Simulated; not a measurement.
Computed with DFT PBE, scalar-relativistic, plane waves, PAW. Settings: cutoff 420 eV, Γ-centred meshes spaced at most about 0.3 Å⁻¹, and about 0.25 Å⁻¹ or finer for metals (2π included), Gaussian smearing. No spin polarisation.

Temperature and zero-point effects are left out.

Compare these two cells of Mg₆ZrN, each relaxed at this level.

A.

```
CELL_PARAMETERS angstrom
-1.59265 1.59265 15.87563
1.59265 -1.59265 15.87563
1.59265 1.59265 -15.87563
ATOMIC_POSITIONS crystal
Mg 0.14269 0.14269 0.00000
Mg 0.71390 0.71390 0.00000
Mg 0.28610 0.28610 0.00000
Mg 0.85732 0.85732 0.00000
Mg 0.57272 0.57272 0.00000
Mg 0.42728 0.42728 0.00000
Zr 0.00000 0.00000 0.00000
N 0.50000 0.50000 0.00000
```

B.

```
CELL_PARAMETERS angstrom
3.23407 0.00000 0.00000
0.00000 3.23407 0.00000
0.00000 0.00000 30.97922
ATOMIC_POSITIONS crystal
Mg 0.50000 0.00000 0.60760
Mg 0.00000 0.50000 0.53579
Mg 0.00000 0.50000 0.39240
Mg 0.50000 0.00000 0.46421
Mg 0.00000 0.50000 0.82169
Mg 0.50000 0.00000 0.75091
Mg 0.00000 0.50000 0.67936
Mg 0.00000 0.50000 0.10965
Mg 0.50000 0.00000 0.89036
Mg 0.50000 0.00000 0.17830
Mg 0.00000 0.50000 0.24909
Mg 0.50000 0.00000 0.32064
Zr 0.00000 0.50000 0.96451
Zr 0.50000 0.00000 0.03549
N 0.00000 0.50000 0.03676
N 0.50000 0.00000 0.96324
```

Question: Which form is favoured at zero pressure, and by what margin per atom?

Answer: B is lower, by 58 meV/atom. A has space group I4/mmm (No. 139), 20.1 Å³/atom and no gap on its mesh; B has space group P4/nmm (No. 129), 20.3 Å³/atom and no gap. Counting Mg or Zr atoms around N (for each partner element, those within 1.25 times its shortest distance or 1.15 times the sum of covalent radii, where it is the nearest in units of that sum or under 1.3; a plus sign parts groups by distance over the sum of covalent radii), A has N 4+2 and B has N 5+1. In A, Mg on its first site has 12 Mg at 3.16–3.19 Å; Zr has 4 N at 2.25 Å, 4 Zr at 3.19 Å and 8 Mg at 3.23 Å; around N lie 4 Zr at 2.25 Å and 2 Mg at 2.31 Å; 2 more sites not described. In B, Mg on its first site is surrounded by 12 Mg at 3.19–3.23 Å; around Zr lie 5 N at 2.24–2.29 Å, 8 Zr at 3.17–3.23 Å and 4 Mg at 3.24 Å; around N lie 5 Zr at 2.24–2.29 Å and 1 Mg at 2.26 Å; 5 more sites not described. Both come from invented guesses.

A magnetic state wasn't ruled out in cells without spin, among them I4/mmm. Cells relaxed within their symmetry can be saddle points.
